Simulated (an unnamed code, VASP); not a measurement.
**SrTe: VASP beside the unnamed code**

```xyz
4
Lattice="5.6771 0.0000 0.0000 -2.8386 4.9165 0.0000 0.0000 0.0000 6.6418" Properties=species:S:1:pos:R:3 pbc="T T T"
Sr    0.0000    3.2777   -0.4151
Sr    2.8386    1.6388    2.9058
Te    0.0000    3.2777    2.9058
Te    2.8386    1.6388    6.2267
```

The cell was built by a generator and needn't be a form met in nature.

Alike in both runs: task single point; functional HSE06; k mesh 3 × 3 × 2; no spin polarisation.

|  | VASP | unnamed code |
| --- | --- | --- |
| version | VASP 6.6.1 | unnamed code |
| potentials or method | VASP PAW PBE potentials, release 64 (Sr_sv, Te) | plane waves, PAW |
| plane-wave cutoff (eV) | 520 | 420 |
| occupations | gaussian, width 0.01 eV | fixed |
| valence electrons in the cell | 32 | 52 |

|  | VASP | unnamed code | unnamed code less VASP |
| --- | --- | --- | --- |
| gap on the k mesh at the Fermi level (eV) | 2.91 | 2.91 | 0.000 |
| pressure (GPa) | 0.0 | 0.0 | +0.02 |
| largest component of the traceless stress (GPa) | 0.20 | 0.20 | +0.001 |

The two sets of potentials don't hold the same shells in valence. The unnamed code warned: «stress_exchange_threshold_loose».

Caveats: the k mesh is coarse (spacing up to 0.47 Å⁻¹), so the values aren't converged, least of all with exact exchange; the PAW data sets were made with another functional, which shifts forces and pressure a little (VASP); spin-orbit coupling is left out, which moves the levels of the heavy elements; an odd mesh through Γ misses points on the zone boundary, where band edges often lie.

Time and hardware:

- unnamed code: 26 s of wall time on 4 threads of an Arm Neoverse N1, started by `dft run input.yaml --threads 4 --pin off --max-ram 3686MiB --backend cpu --events-out ev --progress --plain --runs-dir out`.

Each run was timed once on a host shared with other jobs, which can slow it. A time includes anything else that the run computed. The unnamed code was a development build.
